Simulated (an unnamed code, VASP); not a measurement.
**TaS2: VASP beside the unnamed code**

The input INCAR:

```
SYSTEM = TaS2
PREC = Accurate ; ENCUT = 520
EDIFF = 1E-6 ; ISMEAR = 0
SIGMA = 0.04 ; LREAL = .False.
LASPH = .True. ; NELM = 100
ALGO = Normal ; ISIF = 2
LWAVE = .False. ; LCHARG = .False.
LDIPOL = .True. ; IDIPOL = 3
DIPOL = 0.5 0.5 0.378 ; GGA = PS
IVDW = 13 ; NBANDS = 18
```

Contents of KPOINTS:

```
Automatic mesh
0
Gamma
  12 12 1
  0 0 0
```

The input POSCAR:

```
TaS2
1.0
    3.2356011325      0.0000000000      0.0000000000
   -1.6178005663      2.8021127773      0.0000000000
    0.0000000000      0.0000000000     24.5200000000
S Ta
2 1
Direct
    0.6666666667      0.3333333333      0.3139691863
    0.6666666667      0.3333333333      0.4425728219
    0.3333333333      0.6666666667      0.3783924853
```

Input for the unnamed code:

```yaml
crystal:
  lattice:
    - [3.2356011325, 0.0, 0.0]
    - [-1.6178005663, 2.8021127773, 0.0]
    - [0.0, 0.0, 24.52]
  atoms:
    - { symbol: S, position: [0.6666666667, 0.3333333333, 0.3139691863] }
    - { symbol: Ta, position: [0.3333333333, 0.6666666667, 0.3783924853] }
    - { symbol: S, position: [0.6666666667, 0.3333333333, 0.4425728219] }
basis:
  ecutwfc: 420
kpoints:
  mp_grid: { grid: [12, 12, 1] }
hamiltonian:
  xc: pbesol
  dispersion: d4
  pseudopotentials: { kind: paw, paw: { folder: soft_1 } }
scf:
  occupations: { method: gaussian, width: 0.04 }
  n_extra_bands: 7
  max_iter: 160
output:
  forces: true
  eigenvalues: true
efield:
  axis: 3
  dipole_correction: true
```

Alike in both runs: task single point; functional PBEsol; dispersion D4; k mesh 12 × 12 × 1; occupations gaussian, width 0.04 eV; no spin polarisation.

|  | VASP | unnamed code |
| --- | --- | --- |
| version | VASP 6.6.1 | unnamed code |
| potentials or method | VASP PAW PBE potentials, release 64 (S, Ta_pv) | scalar-relativistic, plane waves, PAW |
| plane-wave cutoff (eV) | 520 | 420 |
| valence electrons in the cell | 23 | 25 |

|  | VASP | unnamed code | unnamed code less VASP |
| --- | --- | --- | --- |
| gap on the k mesh at the Fermi level (eV) | none | none | - |
| rms of the force components (eV/Å) | 0.031 | 0.033 | +0.0020 |

A gap of «none» marks a metal or a gap that the smearing closes. The two sets of potentials don't hold the same shells in valence. The unnamed code warned: «pseudo_functional_mismatch».

Caveats: the PAW data sets were made with another functional, which shifts forces and pressure a little (VASP). Spin-orbit coupling is left out, which matters for the levels of Ta.

How long it took:

- unnamed code: 2.1 s of wall time on 2 threads of an AMD EPYC 9R45 (Zen 5), started by `dft run input.yaml --threads 2 --pin off --max-ram 5120MiB --backend cpu --events-out ev --progress --plain --runs-dir out`.

Each run was timed once on a shared host, so it is rough. A time includes anything else that the run computed. The unnamed code was a development build.
